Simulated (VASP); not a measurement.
From VASP inputs to the unnamed code: GaSb (strained wurtzite)

INCAR

```
ISIF = 2
LREAL = .FALSE.
ENCUT = 520
LWAVE = .FALSE.
NSW = 0
NBANDS = 26
EDIFF = 1E-7
PREC = Accurate
IBRION = -1
SIGMA = 0.02
LCHARG = .FALSE.
LASPH = .TRUE.
GGA = PE
NELM = 120
ISMEAR = -1
```

KPOINTS

```
KPOINTS created by Atomic Simulation Environment
0
Gamma
12 12 4
0 0 0
```

KPOINTS_OPT

```
special points
7
Reciprocal
0.0000000000 0.0000000000 0.0000000000 1
0.5000000000 0.0000000000 0.0000000000 1
0.3333333333 0.3333333333 0.0000000000 1
0.0000000000 0.0000000000 0.5000000000 1
0.5000000000 0.0000000000 0.5000000000 1
0.3333333333 0.3333333333 0.5000000000 1
0.0000000000 0.0000000000 -0.0314940000 1
```

POSCAR

```
Ga Sb
 1.0000000000000000
     4.3236387970057795    0.0000000000000000    0.0000000000000000
    -2.1618193985028897    3.7443810349949946    0.0000000000000000
     0.0000000000000000    0.0000000000000000    7.2623585151999999
 Ga  Sb
   2   2
Cartesian
  0.0000000000000001  2.4962540233299957  0.0116131010322941
  2.1618193985028897  1.2481270116649978  3.6427923586322941
  0.0000000000000001  2.4962540233299957  2.7117713421677059
  2.1618193985028897  1.2481270116649978  6.3429505997677049
```

VASP ran with the recommended PBE PAW datasets (36 valence electrons in the cell).

Question: Write an unnamed-code input for this cell and level of theory.

Answer: 

```yaml
crystal:
  lattice:
    - [4.323638797, 0.0, 0.0]
    - [-2.1618193985, 3.744381035, 0.0]
    - [0.0, 0.0, 7.2623585152]
  atoms:
    - { symbol: Ga, position: [0.3333333333, 0.6666666667, 0.0015990812] }
    - { symbol: Ga, position: [0.6666666667, 0.3333333333, 0.5015990812] }
    - { symbol: Sb, position: [0.3333333333, 0.6666666667, 0.3734009188] }
    - { symbol: Sb, position: [0.6666666667, 0.3333333333, 0.8734009188] }
kpoints:
  mp_grid: { grid: [12, 12, 4] }
  band_path:
    path:
      - [0.0, 0.0, 0.0]
      - [0.5, 0.0, 0.0]
      - [0.3333333333, 0.3333333333, 0.0]
      - [0.0, 0.0, 0.5]
      - [0.5, 0.0, 0.5]
      - [0.3333333333, 0.3333333333, 0.5]
      - [0.0, 0.0, -0.031494]
    npoints: 1
hamiltonian:
  xc: pbe
scf:
  occupations: { method: fermi_dirac, width: 0.02 }
  n_extra_bands: 5
output:
  forces: true
  stress: true
  eigenvalues: true
```

Other inputs would serve too.

|  | VASP | unnamed code |
| --- | --- | --- |
| gap between bands v and c | 0.00 eV | 0.00 eV |
| least direct gap | 0.00 eV | 0.00 eV |
| pressure | 1.0 GPa | 0.9 GPa |
| largest force | 0.02 eV/Å | 0.02 eV/Å |

Datasets and cutoffs are each program's own. VASP's cell holds 36 valence electrons and the unnamed code's 56. The unnamed code's stress includes a Pulay correction; VASP's doesn't.

The PBE single point behind this (4 atoms in its input) took 2 min of wall time on one MPI rank of Intel Xeon Platinum 8488C. The command was `mpirun -np 1 vasp_std`. The host was shared with other jobs, which can slow a run.
